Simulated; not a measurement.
All numbers below come from an electronic-structure code, DFT PBE, scalar-relativistic, plane waves, PAW. All cells share a 420 eV cutoff and Γ-centred k meshes spaced at most about 0.3 Å⁻¹ (about 0.25 or finer for metals, 2π included). Spin is collinear.

All energies are static (0 K, no zero-point motion).

Two relaxed structures of YF5:

1. (parallel moments up to 0.5 μB)

```cif
data_structure
_symmetry_space_group_name_H-M 'P6/mmm'
_symmetry_Int_Tables_number 191
_cell_length_a 4.2617
_cell_length_b 4.2617
_cell_length_c 4.4792
_cell_angle_alpha 90.000
_cell_angle_beta 90.000
_cell_angle_gamma 120.000
_cell_volume 70.45
loop_
_atom_site_label
_atom_site_type_symbol
_atom_site_symmetry_multiplicity
_atom_site_Wyckoff_symbol
_atom_site_fract_x
_atom_site_fract_y
_atom_site_fract_z
_atom_site_occupancy
Y1 Y 1 b 0.00000 0.00000 0.50000 1
F1 F 1 a 0.00000 0.00000 0.00000 1
F2 F 2 d 0.33333 0.66667 0.50000 1
F3 F 2 c 0.33333 0.66667 0.00000 1
```

2. (parallel moments up to 0.3 μB)

```cif
data_structure
_symmetry_space_group_name_H-M 'P6/mmm'
_symmetry_Int_Tables_number 191
_cell_length_a 4.1002
_cell_length_b 4.1002
_cell_length_c 5.0178
_cell_angle_alpha 90.000
_cell_angle_beta 90.000
_cell_angle_gamma 120.000
_cell_volume 73.05
loop_
_atom_site_label
_atom_site_type_symbol
_atom_site_symmetry_multiplicity
_atom_site_Wyckoff_symbol
_atom_site_fract_x
_atom_site_fract_y
_atom_site_fract_z
_atom_site_occupancy
Y1 Y 1 a 0.00000 0.00000 0.00000 1
F1 F 2 c 0.33333 0.66667 0.00000 1
F2 F 3 g 0.50000 0.00000 0.50000 1
```

Problem. Which is lower in energy, and by how much?

Solution. Cell 1 is lower, by 152 meV/atom. Cell 1 has space group P6/mmm (No. 191), 11.7 Å³/atom and no gap on its mesh; cell 2 has space group P6/mmm (No. 191), 12.2 Å³/atom and no gap. Counting F atoms around Y (those within 1.25 times the shortest such distance or 1.15 times the sum of covalent radii, 1.27 where that leaves under three; a plus sign parts nearer from farther groups), cell 1 has Y 2+6 and cell 2 has Y 6. In cell 1, Y is surrounded by 2 F at 2.24 Å and 6 F at 2.46 Å; F on a site of symmetry 6/mmm has 2 Y at 2.24 Å and 6 F at 2.46 Å; F on a site of symmetry -6m2 is surrounded by 2 F at 2.24 Å, 3 F at 2.46 Å and 3 Y at 2.46 Å; 1 more site not described. In cell 2, Y is surrounded by 6 F at 2.37 Å; F on a site of symmetry -6m2 has 3 Y at 2.37 Å, 3 F at 2.37 Å and 6 F at 2.77 Å; F on a site of symmetry mmm is surrounded by 4 F at 2.05 Å and 4 F at 2.77 Å (long against covalent radii, as for large ions). Both come from invented guesses. The lowest form computed isn't among them: it has space group P6/mmm (No. 191), 11.8 Å³/atom and lies 73 meV/atom below the best shown.

Weakly bound directions are ill-defined at this level, which has no dispersion term (P6/mmm at 12.2 Å³/atom), and this can change margins and order among such cells. The magnetic state reached may not be the lowest. Cells relaxed within their symmetry can be saddle points. Some candidate types were left out of the draw beforehand, so a known form may be missing.
